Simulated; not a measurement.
# Calculated ³³S NMR of the central transition for SnS at a changed volume

Cell: a structure deposited in the COD, relaxed with PBE at fixed cell and then changed (volume scaled by 0.96, ions relaxed).

Space group Pnma (No. 62); a = 11.1670, b = 3.9953, c = 4.1847 Å.

```csv
site,Wyckoff,site symmetry,x,y,z
Sn,4c,.m.,0.1188,0.2500,0.1005
S,4c,.m.,0.8530,0.2500,0.4752
```

One atom of each set is listed.

Computed with an electronic-structure code: DFT, PBE, plane waves and PAW, scalar-relativistic, 420 eV cutoff, Γ-centred 4×11×10 k-points, Fermi–Dirac smearing 0.02 eV.

³³S has I = 3/2 and Q = -69.40 mb (Pyykkö 2018); at 18.8 T its Larmor frequency is ν₀ = 61.5 MHz. Only the quadrupole interaction is simulated: positions count from each site's isotropic chemical shift, and J coupling is left out, as are shift anisotropy and dipolar coupling, which fast spinning averages.

Task: Give C_Q, η, the quadrupolar product P_Q = |C_Q|(1 + η²/3)^½, the second-order isotropic shift and the breadth of the pattern (fast magic-angle spinning) for each S site.

Result: 

```tsv
site	first shell	C_Q (MHz)	η	P_Q (MHz)	δ_QIS (ppm)	breadth (kHz)
S	3 Sn at 2.63–2.69 Å; also 2 Sn at 3.15 Å	4.14	0.02	4.14	-113	15.0
```

δ_QIS = −(ν_Q²/30ν₀²)[I(I+1) − 3/4](1 + η²/3) × 10⁶ ppm with ν_Q = 3|C_Q|/[2I(2I−1)]; it falls as 1/B₀² in ppm, and the breadth as 1/B₀ in kHz.

Without spin–orbit coupling (the program notes it for Sn) the gradients can shift by some per cent, and by up to a factor of two, as the program warns.

The relaxation (5 steps) took 3.5 min of wall time (3.5 min of CPU time) and 1.1 GiB at its peak, on 1 thread of Intel Xeon Platinum 8488C (Sapphire Rapids) (x86_64; 16 cores open to the job, memory cap 3.0 GiB, no GPU), a shared host with a load of 0.5 a core.
